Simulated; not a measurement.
This Ga₃As structure is the end of a relaxation. The cell was found from a structure generator's guess, not taken from experiment.

These are results of an electronic-structure code, DFT PBE, scalar-relativistic, plane waves, PAW, not measurements. Cutoff 420 eV, Γ-centred mesh, Gaussian smearing, no spin polarisation.

```xyz
4
Lattice="1.9292 1.1138 6.5152 -1.9292 1.1138 6.5152 0.0000 -2.2276 6.5152" Properties=species:S:1:pos:R:3 pbc="T T T"
Ga    0.0000    0.0000   16.7290
Ga    0.0000    0.0000   13.6885
Ga    0.0000    0.0000    5.4555
As    0.0000    0.0000    2.2220
```

Formation energies are uncorrected and refer to the elements' standard structures at the same level.

Problem. Find its symmetry and describe it.

Solution. R3m (No. 160). Conventional cell: a = 3.858 Å, c = 19.546 Å. Ga on its first site is surrounded by 3 As at 2.67 Å, 3 Ga at 2.84 Å and 1 Ga at 3.04 Å; Ga on its second site is surrounded by 3 As at 2.72 Å, 3 Ga at 2.81 Å and 1 Ga at 3.04 Å; around Ga on its third site lie 6 Ga at 2.81–2.84 Å and 1 As at 3.23 Å; As has 6 Ga at 2.67–2.72 Å and 1 Ga at 3.23 Å.

Problem. How far does it lie from the elements in energy?

Solution. +0.01 eV/atom. The formation energy is too near zero to say whether this cell lies below the elements.

Problem. Is it a metal?

Solution. Yes, bands cross the Fermi level on the 12×12×12 mesh.

The last run used a 12×12×12 mesh for its 4-atom cell and Gaussian smearing of 0.10 eV. The k mesh leaves some 4 meV/atom of noise in the energy of each metallic cell. The reference form of As is held partly by dispersion forces, which this level lacks. Symmetry constrained the relaxation, so the result can be a saddle point. Another cell of Ga3As relaxed alike, in R-3m, lies 18 meV/atom lower, so this cell isn't the stable form at this level.

Wall times with 4 atoms in the input, where recorded: PBE single point, 10 s; PBE cell relaxation (3 runs), 4.3 to 13 min each. They ran on one thread of Intel Xeon Platinum 8259CL (Skylake/Cascade Lake). Launch command: `dft run input.yaml --threads 1 --pin off --max-ram 2560MiB --backend cpu --events-out ev --progress --plain --runs-dir out`. The times give a sense of scale, and aren't a controlled comparison. The hosts were shared with other jobs. The program was a development build.
